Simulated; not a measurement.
Theory: DFT PBE, scalar-relativistic, plane waves, PAW. Settings: cutoff 420 eV, Γ-centred meshes spaced at most about 0.3 Å⁻¹, and about 0.25 Å⁻¹ or finer for metals (2π included), Gaussian smearing. No spin polarisation.

These are static total energies at zero pressure.

Two forms of CrSi4Mo were relaxed alike.

A. Space group P4/mmm (No. 123), tetragonal, a = 3.156 Å, c = 7.705 Å. Cr is surrounded by 10 Si at 2.53–2.54 Å and 4 Cr at 3.16 Å; Si on its first site is surrounded by 1 Si at 2.43 Å, 4 Cr at 2.54 Å, 4 Si at 2.59 Å, 1 Mo at 2.64 Å and 4 Si at 3.16 Å; Si on its second site is surrounded by 1 Cr at 2.53 Å, 5 Si at 2.59–2.65 Å, 4 Mo at 2.60 Å and 4 Si at 3.16 Å; Mo has 10 Si at 2.60–2.64 Å and 4 Mo at 3.16 Å.

B. Space group Cmmm (No. 65), orthorhombic, a = 4.470 Å, b = 7.721 Å, c = 4.462 Å. Cr is surrounded by 10 Si at 2.56–2.58 Å and 4 Mo at 3.16 Å; around Si on its first site lie 5 Si at 2.57–2.59 Å, 3 Cr at 2.57–2.58 Å, 2 Mo at 2.58 Å and 4 Si at 3.16 Å; Si on its second site has 5 Si at 2.51–2.61 Å, 2 Cr at 2.56 Å, 3 Mo at 2.56–2.61 Å and 4 Si at 3.16 Å; around Mo lie 10 Si at 2.56–2.61 Å and 4 Cr at 3.16 Å.

Task: Which placement of the atoms is lower in energy, and by how much?

Result: A is lower, by 13 meV/atom. The two share one framework of sites and differ in which element sits where. A has space group P4/mmm (No. 123), 12.8 Å³/atom and no gap on its mesh; B has space group Cmmm (No. 65), 12.8 Å³/atom and no gap. Counting Si atoms around Cr and Mo (those within 1.25 times the shortest such distance or 1.15 times the sum of covalent radii), A and B both have Cr 10, Mo 10. A holds Si–Si pairs (shortest 2.43 Å); B holds Si–Si bonds in all directions (shortest 2.51 Å). Both come from invented guesses. Checks on A: no imaginary mode on a 2×2×1 q mesh. Checks on B: no imaginary mode on a 2×2×2 q mesh.

For metals, differences of a few meV/atom aren't resolved.
